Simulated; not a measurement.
All numbers below come from DFT PBE, scalar-relativistic, plane waves, PAW. All cells share a 420 eV cutoff and Γ-centred k meshes spaced about 0.3 Å⁻¹ or finer (0.25 for metals, 2π included). No spin polarisation.

Relaxed forms of HfPd2N4:

Cell 1. Space group Fd-3m (No. 227), cubic, a = 8.765 Å. Hf has 4 N at 2.07 Å; Pd is surrounded by 6 N at 2.10 Å; N has 1 Hf at 2.07 Å and 3 Pd at 2.10 Å.

Cell 2. Space group I-42d (No. 122), tetragonal, a = 8.430 Å, c = 4.612 Å. Around Hf lie 4 N at 2.16 Å, 4 N at 2.44 Å and 4 Pd at 3.06 Å; Pd has 4 N at 2.13–2.25 Å, 2 Pd at 2.71 Å, 4 N at 2.90–2.98 Å and 2 Hf at 3.06 Å; N has 1 N at 1.43 Å, 2 Pd at 2.13–2.25 Å, 1 Hf at 2.16 Å and 1 Hf at 2.44 Å.

Question: How do gap and energy differ between these forms?

Answer: Gaps on the mesh: 1.13 eV for cell 1, none for cell 2. Lowest in energy is cell 2; cell 1 lies 69 meV/atom higher. The widest gap doesn't belong to the lowest form. Counting N atoms around Hf and Pd (those within 1.25 times the shortest such distance or 1.15 times the sum of covalent radii, 1.27 where that leaves under three; a plus sign parts nearer from farther groups): cell 1 (spinel type, Fd-3m, 12.0 Å³/atom) has Hf 4, Pd 6; cell 2 (I-42d, 11.7 Å³/atom) has Hf 4+4, Pd 4 and N–N pairs (shortest 1.43 Å).

Gaps are read on each cell's k mesh and can be smaller between its points; Kohn–Sham gaps at this level usually fall short of measured ones, and a small gap can close altogether. Even the lowest cell shown lies +0.18 eV/atom against the elements' standard structures at this level. Spin–orbit coupling, which can matter for Hf, is left out. With atoms moved at random, cell 1 came back. Cell 2 had no clear such test and can be a saddle point. Some types were kept out of the candidates beforehand, so the set may lack a known form.

Time and hardware: of two of the runs behind this (PBE cell relaxation; inputs of 14 atoms), the shorter took 39 s of wall time and the longer 3.4 min, on one thread of Intel Xeon 6975P-C (Granite Rapids). Launch command: `dft run input.yaml --threads 1 --pin off --max-ram 2560MiB --backend cpu --events-out ev --progress --plain --runs-dir out`. The hosts were shared, so the times are rough. The program was a development build.
